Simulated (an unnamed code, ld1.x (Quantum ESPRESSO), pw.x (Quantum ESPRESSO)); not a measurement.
# Equation-of-state test of one ultrasoft potential (B)

- Element: B
- Generator: ld1.x (Quantum ESPRESSO) 7.5
- Type: ultrasoft
- Functional: PBE
- Relativity: scalar-relativistic
- Frozen core: [He]
- Valence charge: 3
- Reference configuration: 2s2 2p1
- Partial waves: 2s (bound): rcut 1.25, rcutus 1.40 bohr; 2s channel at -0.25 Ry: rcut 1.25, rcutus 1.40 bohr; 2p (bound): rcut 2.00, rcutus 2.35 bohr; 2p channel at 2.65 Ry: rcut 2.00, rcutus 2.35 bohr; 3d channel at 0.4 Ry: rcut 1.95, rcutus 2.20 bohr
- Local potential: all-electron potential smoothed inside 2.10 bohr (lloc = -1)
- Core correction: a·sin(br)/r model core, default radius (core density twice the valence density)
- Augmentation charge: PSQ, inside the norm-conserving radii

Atomic tests: largest excitation error: -484 meV (all-electron minus pseudo) for 2s1 2p0, out of 7 test configurations; lowest eigenvalue of the overlap operator: -0.11 (s channel); it is negative, so in a basis up to 400 Ry S is not positive definite; density cutoff estimated by the generator: 144 Ry.

Crystal test: sc B in pw.x 7.5, no spin, 17³ k-points, Fermi–Dirac smearing 0.01 Ry, cutoffs 40/320 Ry. The lattice is a test structure that the element need not adopt, and mesh and smearing are coarse.

pw.x input:

```
&control
  calculation='scf', prefix='x', pseudo_dir='./', outdir='./tmp', tstress=.true., disk_io='none'
/
&system
  ibrav=0, nat=1, ntyp=1, ecutwfc=40, ecutrho=320, nbnd=8,
  occupations='smearing', smearing='fd', degauss=0.01
/
&electrons
  conv_thr=1e-09, mixing_beta=0.4, electron_maxstep=70
/
ATOMIC_SPECIES
B 1.0 B.UPF
CELL_PARAMETERS angstrom
  1.88717119 0.00000000 0.00000000
  0.00000000 1.88717119 0.00000000
  0.00000000 0.00000000 1.88717119
ATOMIC_POSITIONS crystal
B 0.0000 0.0000 0.0000
K_POINTS automatic
17 17 17 0 0 0
```

```bash
pw.x < B.scf.in > B.scf.out
```

**Question.** How does the run end?

**Answer.** Failed (cdiaghg: S matrix not positive definite). The atomic test gives a lowest overlap eigenvalue of -0.11 in the s channel. The largest radius (2.35 bohr) exceeds half the bond length (1.78 bohr), so the spheres overlap, which is one possible source of error among others. The ghost test of this file was not conclusive. Its overlap operator is not positive definite. The log shows:

```
Message from routine setup:
     using ibrav=0 with symmetry is DISCOURAGED, use correct ibrav instead
     lattice parameter (alat)  =       3.5662  a.u.
     unit-cell volume          =      45.3556 (a.u.)^3
     number of electrons       =         3.00
     number of Kohn-Sham states=            8
     kinetic-energy cutoff     =      40.0000  Ry
     charge density cutoff     =     320.0000  Ry
     scf convergence threshold =      1.0E-09
     Exchange-correlation= PBE
     number of k points=   165  Fermi-Dirac smearing, width (Ry)=  0.0100
     iteration #  1     ecut=    40.00 Ry     beta= 0.40
     Error in routine cdiaghg (25):
     S matrix not positive definite
```
